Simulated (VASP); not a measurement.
A run of VASP 6.6.1 is set up as follows.

Contents of POSCAR:

```
ZrB3
1.0
    4.1970564485      0.0000000000      0.0000000000
    0.0000000000      4.1970564485      0.0000000000
    0.0000000000      0.0000000000      4.1970564485
Zr B
2 6
Direct
    0.0000000000      0.0000000000      0.0000000000
    0.5000000000      0.5000000000      0.5000000000
    0.0000000000      0.5000000000      0.2500000000
    0.0000000000      0.5000000000      0.7500000000
    0.2500000000      0.0000000000      0.5000000000
    0.7500000000      0.0000000000      0.5000000000
    0.5000000000      0.7500000000      0.0000000000
    0.5000000000      0.2500000000      0.0000000000
```

The input INCAR.step1:

```
ALGO = Normal ; EDIFF = 1E-4
ENCUT = 520 ; GGA = PE
ISMEAR = 0 ; LASPH = T
LCHARG = F ; LREAL = F
LWAVE = T ; NBANDS = 31
NELM = 100 ; PREC = Accurate
SIGMA = 0.1
```

File INCAR.step2:

```
ALGO = Normal ; EDIFF = 1E-6
ENCUT = 520 ; ISIF = 2
ISMEAR = 0 ; ISTART = 1
LASPH = T ; LCHARG = T
LELF = T ; LMIXTAU = T
LREAL = F ; LVHAR = T
LWAVE = F ; METAGGA = R2SCAN
NBANDS = 31 ; NELM = 100
PREC = Accurate ; SIGMA = 0.1
```

The input KPOINTS:

```
k-points
0
Gamma
  4 4 4
```

Potentials or basis: VASP PAW PBE potentials, release 64 (Zr_sv, B).

Run with:

```console
$ cat potpaw_PBE.64/Zr_sv/POTCAR potpaw_PBE.64/B/POTCAR > POTCAR
$ cp INCAR.step1 INCAR
$ mpirun -np 1 vasp_std > vasp.out
$ cp INCAR.step2 INCAR
$ mpirun -np 1 vasp_std > vasp.out
```

Task: Estimate the band gap on the k mesh.

Result: None (metal or under the smearing width).

Task: Predict the pressure.

Result: 30.0 GPa.

Caveat: the k mesh is coarse (spacing up to 0.37 Å⁻¹), so the values aren't converged; the pressure on the cell as given is tens of GPa; the PAW data sets were made with another functional, which shifts forces and pressure a little.

The r2SCAN single point behind this (8 atoms in its input) took 43 s on one MPI rank of Intel Xeon 6975P-C (Granite Rapids). The host was shared with other jobs, which can slow a run.
